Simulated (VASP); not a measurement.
A run of VASP 6.6.1 is set up as follows.

Contents of POSCAR:

```
HBr
1.0
   -2.8010503300      0.0255526300      2.8338341300
    2.9916105000     -0.0840672700      3.0243953100
   -0.1096188800      5.6952350000     -0.0585146400
H Br
2 2
Direct
    0.9802650000      0.9834370000      0.0266060000
    0.5199830000      0.5177500000      0.5163820000
    0.9700670000      0.9875110000      0.5170620000
    0.4774500000      0.5044030000      0.0056970000
```

File INCAR.step1:

```
SYSTEM = HBr
PREC = Accurate
ENCUT = 520
ISMEAR = 1
SIGMA = 0.0713
LREAL = .False.
LASPH = .True.
NELM = 100
NBANDS = 16
GGA = PE
ALGO = Normal
EDIFF = 1E-4
LWAVE = .True.
LCHARG = .False.
```

INCAR.step2

```
SYSTEM = HBr
PREC = Accurate
ENCUT = 520
EDIFF = 1E-6
ISMEAR = 1
SIGMA = 0.0713
LREAL = .False.
LASPH = .True.
NELM = 100
ALGO = Normal
ISIF = 2
LWAVE = .False.
LCHARG = .False.
METAGGA = R2SCAN
LMIXTAU = .True.
NBANDS = 16
ISTART = 1
```

The input KPOINTS:

```
regular mesh
0
Gamma
  5 4 3
  0 0 0
```

Potentials or basis: VASP PAW PBE potentials, release 64 (H, Br).

Launch:

```bash
$ cat potpaw_PBE.64/H/POTCAR potpaw_PBE.64/Br/POTCAR > POTCAR
$ cp INCAR.step1 INCAR
$ mpirun -np 1 vasp_std > vasp.out
$ cp INCAR.step2 INCAR
$ mpirun -np 1 vasp_std > vasp.out
```

Predict the band gap on the k mesh.

none (metal or under the smearing width).

Predict the pressure.

-8.0 GPa.

Stress tensor (GPa, compression positive):
```
-7.23  0.47 -0.86
 0.47 -8.97  0.26
-0.86  0.26 -7.73
```

Caveat: the k mesh is coarse (spacing up to 0.37 Å⁻¹), so the values aren't converged; the PAW data sets were made with another functional, which shifts forces and pressure a little.

Time and hardware: the r2SCAN single point behind this (4 atoms in its input) needed 90 s of wall time on one MPI rank of Intel Xeon Platinum 8488C (Sapphire Rapids). The host was shared with other jobs.
